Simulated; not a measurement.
System: Hf2Ni7 (parent space group No. 12, strained and rattled), 9 atoms in the cell.

All numbers below come from an electronic-structure code, PBE, all-electron LAPW, scalar-relativistic with a first-order correction to Dirac's equation for the inner shells, point nucleus.

k-mesh 3×3×2 Γ-centred; Fermi–Dirac smearing of 0.15 eV; starting moments Ni3 2, Ni4 2, Ni5 2, Ni6 2, Ni7 2, Ni8 2, Ni9 2 μB; no spin–orbit coupling.

```xyz
9
Lattice="4.6102 -0.0286 0.0025 2.3303 -4.0447 0.0453 1.7151 0.0541 -6.0384" Properties=species:S:1:pos:R:3 pbc="T T T"
Hf    4.6072   -3.0661   -2.1158
Hf    6.3638   -2.8663   -4.7881
Ni    1.0825   -0.9660   -0.3952
Ni    3.4736   -1.0654   -0.5147
Ni    4.5297   -0.2600   -2.5177
Ni    3.9440   -1.5602   -4.3314
Ni    1.7441   -0.1867   -4.3632
Ni    2.3378   -1.6615   -2.5974
Ni    2.3692   -3.0649   -0.3039
```

Forces on the other atoms:

```tsv
atom	Fx (eV/Å)	Fy (eV/Å)	Fz (eV/Å)
Hf1	-0.154	0.661	0.855
Hf2	-0.143	-0.809	-0.580
Ni3	1.870	-1.136	-0.602
Ni4	-1.015	0.403	0.720
Ni6	0.825	-0.113	-0.888
Ni7	-0.620	-0.040	-0.204
Ni9	-0.953	1.309	-0.859
```

Task: What forces (eV/Å) act on Ni5 and Ni8, and what is the pressure?

Result: Ni5: (0.701, 0.009, 0.266); Ni8: (-0.511, -0.283, 1.293). The pressure is 8.96 GPa.

All starting moments vanished in the run, so it ended non-magnetic; a magnetic state may lie lower. The k-mesh is coarse, so these values belong to this mesh and can lie far from the converged ones.
